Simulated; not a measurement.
# HgSeBr: reading a single point

```xyz
6
Lattice="6.3924 0.0000 0.0000 0.0000 4.3813 0.0000 -0.2077 0.0000 8.9449" Properties=species:S:1:pos:R:3 pbc="T T T"
Hg    0.2713    1.0953    1.8069
Hg    5.9134    3.2860    7.1380
Br    4.7056    1.0953    0.2415
Br    1.4791    3.2860    8.7034
Se    2.1681    1.0953    3.2559
Se    4.0166    3.2860    5.6890
```

The numbers come from plane-wave PAW DFT: PBE, no spin polarisation, 420 eV, 6×8×4 Γ-centred k points, fermi-dirac occupations (width 0.1 eV). Nothing was relaxed.

**Question.** Is it stable against the elements?

**Answer.** 0.13 eV an atom against the elements' usual phases (free molecules for gases, crystals otherwise, with no correction for O₂ or N₂), so at this geometry it isn't bound against them. Relaxing would lower it.

**Question.** What do density and ELF say about some of the short contacts?

**Answer.** Hg–Se at 2.39 Å: least valence density 0.69 e/Å³ and ELF 0.53 there. Hg–Br at 2.51 Å: least valence density 0.55 e/Å³ and ELF 0.39 there. These are pseudo-fields; inside the PAW spheres they differ from the all-electron ones.

**Question.** How is the charge shared?

**Answer.** Bader charges in e: Hg +0.45, Se -0.12, Br -0.33. In the mean Hg gives up most and Br takes most.

**Question.** Is there a gap?

**Answer.** It is a metal, with about 8.6 states/eV a cell as the mean within 0.25 eV of the Fermi level, mostly Se p (87 %).

**Question.** Where is the largest force?

**Answer.** The largest is on Se5 (and as large on other atoms): 0.85 eV/Å, components (0.56, 0.00, 0.63). It makes 169° with the line to a nearest neighbour, Hg1 at 2.39 Å, pointing away from it.

Origin: a known structure type with other elements, at an estimated volume, so it need not be a known compound. Caveats: many states at the Fermi level without spin polarisation, so a magnetic state may lie lower.

Cost: the run behind this (6 atoms in its input) needed 1.7 min (wall time) on one thread (processor not recorded). The program was a development build.
